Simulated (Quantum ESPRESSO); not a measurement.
# GaF: Berry-phase polarisation with BLYP

The system is GaF.

```
Ga F
1.0
     3.16592    0.00000    0.00000
     0.00000    3.16592    0.00000
     0.00000    0.00000    3.16592
Ga F
1 1
Direct
  0.99555 0.96563 0.99169
  0.48203 0.47566 0.50657
```

The cell was built by a generator and needn't be a form met in nature.

The cell isn't the ideal one: atoms moved at random, drawn with an rms of 0.1 Å.

```
Program             : Quantum ESPRESSO 7.5
Task                : Berry-phase polarisation
Functional          : BLYP
Potentials or basis : SG15 PBE 1.2
Cutoff              : 1197 eV
Density cutoff      : 4789 eV
k mesh              : 6 × 6 × 6
Occupations         : fermi-dirac, width 0.05 eV
Spin                : no spin polarisation
Mixing beta         : 0.5
Most SCF iterations : 120
SCF threshold       : 4e-10 Ry
k points per string : 12 × 12 × 12
```

```
Pressure               : 3.3 GPa
Largest force          : 0.060 eV/Å
Band gap on the k mesh : 0.81 eV, indirect (least direct gap 1.44 eV)
```

Forces on the atoms (eV/Å):
```
Ga   0.053 -0.009 -0.025
F   -0.053  0.009  0.025
```

Levels at points of the mesh, in eV from the valence-band top:
| k point | band 7 | band 8 | band 9 | band 10 | band 11 | band 12 | band 13 | band 14 |
| --- | --- | --- | --- | --- | --- | --- | --- | --- |
| (0.00, 0.00, 0.00) | -5.78 | -3.21 | -3.21 | -3.21 | 8.49 | 8.51 | 8.53 | 10.46 |
| (0.00, 0.00, -0.50) | -6.54 | -2.94 | -2.94 | -0.63 | 0.81 | 8.65 | 8.65 | 13.11 |
| (0.00, -0.50, -0.50) | -4.57 | -4.56 | -2.85 | -2.47 | 3.78 | 3.78 | 9.79 | 10.40 |
| (-0.50, -0.50, -0.50) | -3.75 | -3.74 | -3.74 | 0.00 | 2.73 | 2.73 | 2.74 | 12.53 |
| (-0.50, 0.00, 0.00) | -6.54 | -2.94 | -2.94 | -0.63 | 0.81 | 8.65 | 8.65 | 13.11 |
| (0.00, -0.50, 0.00) | -6.54 | -2.95 | -2.94 | -0.62 | 0.81 | 8.65 | 8.65 | 13.11 |
| (-0.50, 0.00, 0.50) | -4.57 | -4.56 | -2.85 | -2.47 | 3.78 | 3.78 | 9.79 | 10.40 |
| (-0.50, 0.50, 0.00) | -4.57 | -4.56 | -2.85 | -2.48 | 3.78 | 3.78 | 9.79 | 10.40 |

Berry-phase polarisation along the lattice vectors (C/m²): 0.845, 0.765, 0.748; quanta: 1.598, 1.598, 1.598

Berry phases in units of 2π:
| direction | ionic | electronic | their sum is defined modulo |
| --- | --- | --- | --- |
| a1 | 0.316 | 0.212 | 1 |
| a2 | -0.117 | 0.596 | 1 |
| a3 | 0.438 | 0.030 | 1 |

It took 4.4 min on 1 thread of Arm Neoverse V1 (shared host), peak memory 0.14 GiB.

Caveat: the potentials were made for another functional, which shifts forces and pressure. A k mesh can miss the band edges.
